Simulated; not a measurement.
**Sr₂TiO₄: single run**

Launch command:

```bash
dft run input.yaml --threads 1 --pin off --max-ram 2560MiB --backend cpu --events-out ev --progress --plain --runs-dir out
```

Input:

```yaml
crystal:
  lattice:
    - [0.0, 3.824848, 0.0]
    - [3.824848, 0.0, 0.0]
    - [1.912424, 1.912424, -6.294014]
  atoms:
    - { symbol: Sr, position: [0.3526, 0.3526, 0.2948] }
    - { symbol: Sr, position: [0.6474, 0.6474, 0.7052] }
    - { symbol: Ti, position: [0.0, 0.0, 0.0] }
    - { symbol: O, position: [0.5, 0.0, 0.0] }
    - { symbol: O, position: [0.0, 0.5, 0.0] }
    - { symbol: O, position: [0.1625, 0.1625, 0.675] }
    - { symbol: O, position: [0.8375, 0.8375, 0.325] }
  symmetry: { tolerance: 0.0003 }
kpoints:
  mp_grid: { grid: [5, 5, 5], shift: [0, 0, 0] }
magnetization:
  spin_polarized: false
scf:
  occupations: { method: fermi_dirac }
  max_iter: 80
hamiltonian:
  pseudopotentials: { kind: paw }
  xc: r2scan
  hubbard:
    projectors: all-electron-ortho-atomic
    sites: [{ species: Ti, l: d, u_eff: 4.33 }]
basis:
  ecutwfc: 500
output:
  forces: true
  stress: true
  eigenvalues: true
total_charge: 6
```

Origin of the cell: a known structure type with other elements, at an estimated volume, so it need not be a known compound.

The smearing width isn't typed, so it takes its default of 0.1 eV.

Output (shortened):

```
Sr: projections on atomic orbitals take those of the free atom [Ar 3d10] 4s2 4p6 5s2, of charge +0.00 (hamiltonian.pseudopotentials.projection_atoms); the dataset's partial waves leave at mos […]
Ti: projections on atomic orbitals take those of the free atom [Ne] 3s2 3p6 3d2 4s2, of charge +0.00 (hamiltonian.pseudopotentials.projection_atoms); the dataset's partial waves leave at most […]
O: projections on atomic orbitals take those of the free atom [He] 2s2 2p4, of charge +0.00 (hamiltonian.pseudopotentials.projection_atoms); the dataset's partial waves leave at most 1.9e-8 o […]
Pseudopotentials: kind: paw
Pseudopotential: Sr, paw, valence charge 10, recommended cutoff 500 eV (meta_gga), Sr.paw
Pseudopotential: Ti, paw, valence charge 12, recommended cutoff 500 eV (meta_gga), Ti.paw
Pseudopotential: O, paw, valence charge 6, recommended cutoff 500 eV (meta_gga), O.paw
Functional definition: r2SCAN
  exchange = r2scan_x(k0 = k0, k1 = k1, a1 = a1)
  correlation = r2scan_c
Crystal: 7 atoms, lattice volume = 92.078 Å³
[… 14 lines left out …]
Initial density: superposition of atomic densities (chi_scale 0.1, normalization cell, long waves of neutral atoms scaled as one to the charged cell's electrons under a Hubbard term (reshape' […]
Functional: x = r2scan, c = r2scan; τ floored in thin density (d = 2e-4 eV/Å³)
SCF iter   1: F=—  HF=-11973.702032 eV  Δρ=5.24e-1  dr2=4.71e2  dr2_τ=1.36e1
SCF iter   2: F=—  HF=-11977.988578 eV  Δρ=4.72e-1  dr2=2.19e2  dr2_τ=3.62e1  defer=2
SCF iter   3: F=—  HF=-11944.052156 eV  Δρ=1.41e-1  dr2=1.85e1  dr2_τ=1.67e0
SCF iter   4: F=—  HF=-11943.588278 eV  Δρ=2.01e-1  dr2=5.02e1  dr2_τ=3.15e0  recentre
[… 11 lines left out …]
SCF iter  16: F=—  HF=-11941.566457 eV  Δρ=4.13e-5  dr2=2.86e-6  dr2_τ=9.22e-8
SCF iter  17: F=—  HF=-11941.566457 eV  Δρ=1.00e-5  dr2=1.33e-7  dr2_τ=5.22e-9
SCF iter  18: F=—  HF=-11941.566457 eV  Δρ=9.55e-6  dr2=1.36e-7  dr2_τ=7.19e-9
SCF iter  19: F=-11941.566457 eV  HF=-11941.566457 eV  Δρ=8.38e-7  dr2=6.69e-10  dr2_τ=9.32e-11
SCF 1 converged in 19 iterations: F = -11941.566457 eV  dr2 = 6.69e-10
SCF converged after 19 iterations
Free energy (F): -11941.566457 eV
Harris-Foulkes:  -11941.566457 eV  (|F-HF|=3.87e-10)
Internal energy: -11941.169753 eV  (E = F + TS)
E sigma→0 (E₀):  -11941.368105 eV
Entropy (-TS):   -0.396705 eV (-56.672 meV/atom)
[… 25 lines left out …]
  atom   4  O      0.000000     0.000000     0.000000
  atom   5  O     -0.000000    -0.000000     0.000000
  atom   6  O      0.000000    -0.000000    -1.821769
  atom   7  O      0.000000     0.000000     1.821769
  max |Σ_I F_I| component: 0.0 eV/Å
--- Stress (GPa, compression-positive) ---
       85.340893       0.000000       0.000000
        0.000000      85.340893       0.000000
        0.000000       0.000000      82.489012
  P = ⅓ Tr σ = 84.3903 GPa (843.903 kbar)
Occupation matrices written to <dir>
```

Task: What is wrong with this input?

Result: It holds a charge that the system can't hold: `total_charge` typed as 6. Self-consistency was reached. Its numbers aren't properties of the system.

Time: 13 s on 1 thread of Intel(R) Xeon(R) Platinum 8488C (Sapphire Rapids), with other jobs on the host, peak memory 0.67 GiB, from the program's own first density.
